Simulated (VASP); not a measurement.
CoP, 2 atoms in the cell. The structure is cubic, space group Fm-3m (No. 225). Conventional cell: a = 4.622 Å, b = 4.622 Å, c = 4.622 Å, α = 90.00°, β = 90.00°, γ = 90.00°. Co (site symmetry m-3m) is surrounded by 6 P at 2.31 Å. P (site symmetry m-3m) is surrounded by 6 Co at 2.31 Å. The cell was built by a generator and needn't be a form met in nature.

| Property | Result |
| --- | --- |
| Program | VASP 6.6.1 |
| Task | single point |
| Functional | HSE(alpha, omega) |
| Potentials or basis | VASP PAW PBE potentials, release 64 (Co, P) |
| Cutoff | 520 eV |
| k mesh | 5 × 5 × 5 |
| Occupations | fermi-dirac, width 0.05 eV |
| Spin | collinear spin, ferromagnetic start |
| Starting moments | [2.0, 0.0] μB |
| Screening parameter | 0.3 |
| Grid for exact exchange (PRECFOCK) | Fast |
| Further INCAR settings | ALGO = Normal; EDIFF = 1e-06 |

Potentials or basis: VASP PAW PBE potentials, release 64 (Co, P).

Launch:

```sh
$ cat potpaw_PBE.64/Co/POTCAR potpaw_PBE.64/P/POTCAR > POTCAR
$ cp INCAR.step1 INCAR
$ mpirun -np 1 vasp_std > vasp.out
$ cp INCAR.step2 INCAR
$ mpirun -np 1 vasp_std > vasp.out
```

Hardware: 1 thread of Intel(R) Xeon(R) Platinum 8488C (Sapphire Rapids) (shared host).

Problem. How long does it take, and how much memory?

Solution. It took 5.9 min on 1 thread of Intel(R) Xeon(R) Platinum 8488C (Sapphire Rapids), with other jobs on the host, peak memory 0.25 GiB. Counts: scf iterations 19, k points 10.
